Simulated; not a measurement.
# C started on a F site in rocksalt LiF, 64 atoms, charge 0

All numbers come from an electronic-structure code (PAW, plane waves, no spin–orbit coupling) at the single k point (¼, ¼, ¼) without its symmetry partners. The atoms were relaxed with PBEsol in a fixed cell; other functionals are single points on those atoms unless said otherwise. The valence top and gap of the host come from its small cell on a dense mesh, with the band extrema sought between the mesh points, lined up by the mean potential, PBEsol gap 9.05 eV, HSE06 gap 11.54 eV.

Relaxed structure:

```yaml
crystal:
  lattice:
    - [8.01519, 0.00000, 0.00000]
    - [0.00000, 8.01519, 0.00000]
    - [0.00000, 0.00000, 8.01519]
  atoms:
    - { symbol: F, position: [0.24995, 0.99958, 0.99973] }
    - { symbol: F, position: [0.24979, 0.99970, 0.49985] }
    - { symbol: F, position: [0.24990, 0.49968, 0.99981] }
    - { symbol: F, position: [0.74984, 0.99964, 0.99978] }
    - { symbol: F, position: [0.74990, 0.99966, 0.49985] }
    - { symbol: F, position: [0.74987, 0.49958, 0.99974] }
    - { symbol: F, position: [0.74991, 0.49977, 0.49970] }
    - { symbol: F, position: [0.99949, 0.24933, 0.99975] }
    - { symbol: F, position: [0.99632, 0.24610, 0.49980] }
    - { symbol: F, position: [0.99957, 0.74995, 0.99976] }
    - { symbol: F, position: [0.99638, 0.75327, 0.49984] }
    - { symbol: F, position: [0.50018, 0.24931, 0.99974] }
    - { symbol: F, position: [0.50348, 0.24619, 0.49977] }
    - { symbol: F, position: [0.50026, 0.74998, 0.99971] }
    - { symbol: F, position: [0.50342, 0.75325, 0.49977] }
    - { symbol: F, position: [0.99958, 0.99978, 0.24950] }
    - { symbol: F, position: [0.99950, 0.99963, 0.75028] }
    - { symbol: F, position: [0.99626, 0.49962, 0.24627] }
    - { symbol: F, position: [0.99636, 0.49966, 0.75334] }
    - { symbol: F, position: [0.50016, 0.99969, 0.24953] }
    - { symbol: F, position: [0.50023, 0.99967, 0.75008] }
    - { symbol: F, position: [0.50351, 0.49961, 0.24619] }
    - { symbol: F, position: [0.50341, 0.49967, 0.75328] }
    - { symbol: F, position: [0.24984, 0.24619, 0.24615] }
    - { symbol: F, position: [0.24985, 0.24599, 0.75333] }
    - { symbol: F, position: [0.24985, 0.75329, 0.24619] }
    - { symbol: F, position: [0.24987, 0.75306, 0.75322] }
    - { symbol: F, position: [0.74987, 0.24925, 0.24944] }
    - { symbol: F, position: [0.74987, 0.24939, 0.75000] }
    - { symbol: F, position: [0.74995, 0.75008, 0.24938] }
    - { symbol: F, position: [0.74987, 0.74997, 0.75005] }
    - { symbol: C, position: [0.24988, 0.49965, 0.49965] }
    - { symbol: Li, position: [0.99890, 0.99956, 0.99947] }
    - { symbol: Li, position: [0.99640, 0.99951, 0.49950] }
    - { symbol: Li, position: [0.99614, 0.49941, 0.99985] }
    - { symbol: Li, position: [0.98519, 0.49935, 0.49955] }
    - { symbol: Li, position: [0.50055, 0.99935, 0.99974] }
    - { symbol: Li, position: [0.50330, 0.99952, 0.49960] }
    - { symbol: Li, position: [0.50329, 0.49955, 0.99980] }
    - { symbol: Li, position: [0.51451, 0.49905, 0.49990] }
    - { symbol: Li, position: [0.24994, 0.24610, 0.99960] }
    - { symbol: Li, position: [0.24965, 0.23497, 0.49969] }
    - { symbol: Li, position: [0.24963, 0.75290, 0.00000] }
    - { symbol: Li, position: [0.24974, 0.76432, 0.50052] }
    - { symbol: Li, position: [0.74983, 0.24863, 0.99990] }
    - { symbol: Li, position: [0.74989, 0.24602, 0.50009] }
    - { symbol: Li, position: [0.74983, 0.75060, 0.00021] }
    - { symbol: Li, position: [0.74972, 0.75278, 0.50020] }
    - { symbol: Li, position: [0.24982, 0.99945, 0.24630] }
    - { symbol: Li, position: [0.24980, 0.99966, 0.75315] }
    - { symbol: Li, position: [0.24967, 0.49868, 0.23502] }
    - { symbol: Li, position: [0.24962, 0.50045, 0.76439] }
    - { symbol: Li, position: [0.74980, 0.99918, 0.24893] }
    - { symbol: Li, position: [0.74969, 0.99968, 0.75055] }
    - { symbol: Li, position: [0.74973, 0.49963, 0.24654] }
    - { symbol: Li, position: [0.74977, 0.49928, 0.75338] }
    - { symbol: Li, position: [0.99976, 0.24931, 0.24995] }
    - { symbol: Li, position: [0.00024, 0.24983, 0.74958] }
    - { symbol: Li, position: [0.00033, 0.74906, 0.25023] }
    - { symbol: Li, position: [0.99965, 0.74939, 0.74967] }
    - { symbol: Li, position: [0.49986, 0.24959, 0.24993] }
    - { symbol: Li, position: [0.49923, 0.24970, 0.74963] }
    - { symbol: Li, position: [0.49916, 0.74909, 0.25036] }
    - { symbol: Li, position: [0.49991, 0.74929, 0.74976] }
```

Chemical potentials μ are those of reference phases of the elements at zero temperature by the same functional (the usual solids, diamond for C, grey Sn, and the molecules H2, N2, O2, F2, Cl2, Br2 and S8).

| functional | E(defect) − E(host) − Σ nμ + q·E_VBM (eV) | monopole (eV) | alignment (eV) | formation energy at E_F = VBM (eV) | moment (μB) | wall time, shared host |
| --- | --- | --- | --- | --- | --- | --- |
| PBEsol | 11.38 | 0.00 | 0.00 | 11.38 | 3.0 | 25 s on 7 threads of Neoverse-V2 (relaxation) |
| HSE06 | 11.28 | 0.00 | 0.00 | 11.28 | 3.0 | 2.9 min on 7 threads of Neoverse-V2 |

HSE06 one-electron levels near the gap (the ten most localised at most), from the host's valence top:

```tsv
level (eV)	spin	filling	atoms sharing it	element of the atom with most weight
-0.03	up	1.00	23.1	spread
-0.03	up	1.00	23.2	spread
-0.02	down	1.00	24.8	spread
0.04	down	1.00	14.8	C
3.41	up	1.00	2.0	C
3.42	up	1.00	2.0	C
3.43	up	1.00	2.0	C
8.31	down	0.00	2.4	C
8.33	down	0.00	2.4	C
8.33	down	0.00	2.4	C
```

All elements are taken at their own reference at once; growth conditions shift these energies, within the limits that competing phases set.

One k point and a cell of this size can leave errors of several tenths of an eV in such numbers.
